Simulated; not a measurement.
Method: DFT PBE, scalar-relativistic, plane waves, PAW. All cells share a 420 eV cutoff and Γ-centred k meshes spaced about 0.3 Å⁻¹ or finer (0.25 for metals, 2π included). No spin polarisation.

Temperature and zero-point effects are left out.

Two relaxed structures of Be₂Cd₄Te:

A.

```xyz
7
Lattice="-3.7088 3.7088 3.2360 3.7088 -3.7088 3.2360 3.7088 3.7088 -3.2360" Properties=species:S:1:pos:R:3 pbc="T T T"
Be    0.0000    0.0000    5.4959
Be    0.0000    0.0000    0.9761
Cd    5.0530    0.0000    0.0000
Cd    2.3646    0.0000    0.0000
Cd    0.0000    5.0530    0.0000
Cd    0.0000    2.3646    0.0000
Te    0.0000    0.0000    3.2360
```

B.

```xyz
7
Lattice="-2.1258 2.1258 8.0931 2.1258 -2.1258 8.0931 2.1258 2.1258 -8.0931" Properties=species:S:1:pos:R:3 pbc="T T T"
Be    0.0000    0.0000   12.0594
Be    0.0000    0.0000    4.1267
Cd    2.1258    0.0000    5.7354
Cd    0.0000    2.1258    5.7354
Cd    0.0000    2.1258    2.3577
Cd    2.1258    0.0000    2.3577
Te    0.0000    0.0000    0.0000
```

Question: Which would you expect to be lower, and how large is the difference?

Answer: B is lower, by 58 meV/atom. A has space group I4/mmm (No. 139), 25.4 Å³/atom and no gap on its mesh; B has space group I4/mmm (No. 139), 20.9 Å³/atom and no gap. Counting Be or Cd atoms around Te (for each partner element, those within 1.25 times its shortest distance or 1.15 times the sum of covalent radii, where it is the nearest in units of that sum or under 1.3), A has Te 2 and B has Te 8. The denser one is the lower, and pressure would at first widen the difference. Even the lower one lies +0.24 eV/atom against the reference forms of the elements (uncorrected), so neither is stable at this level. In A, around Be lie 1 Be at 1.95 Å, 1 Te at 2.26 Å and 4 Cd at 2.56 Å; Cd is surrounded by 2 Be at 2.56 Å and 1 Cd at 2.69 Å; Te has 2 Be at 2.26 Å. In B, around Be lie 8 Cd at 2.67–2.77 Å and 4 Be at 3.01 Å; around Cd lie 4 Be at 2.67–2.77 Å, 4 Cd at 3.01 Å, 2 Te at 3.17 Å and 1 Cd at 3.38 Å; Te is surrounded by 8 Cd at 3.17 Å. Both come from trial cells of a structure search, whose lowest cell (P-1, 21.8 Å³/atom) lies 56 meV/atom below the lower of the two.

These runs have no spin–orbit coupling, which can matter for Te. The zero gap of I4/mmm at 25.4 Å³/atom may come from the functional, which often closes small gaps, or the cell may be a true semimetal. B has imaginary phonons (to 51i cm⁻¹ on its k mesh, which matters in a metal), so it may be a saddle point. Other cells relaxed within their symmetry can be saddle points. Some candidate types were left out of the draw beforehand, so a known form may be missing.

Wall times, where recorded: PBE cell relaxation (3 runs, 7 atoms), 80 s to 5.9 min each on 1 to 4 threads; PBE phonon run, 13 min on 3 threads. They ran on Intel Xeon at 2.7 GHz. Launch command of the longest: `dft run input.yaml --threads 3 --pin off --max-ram 7680MiB --backend cpu --events-out ev --progress --plain --runs-dir out`. Each time covers all that its run computed. The hosts were shared with other jobs. The program was a development build.
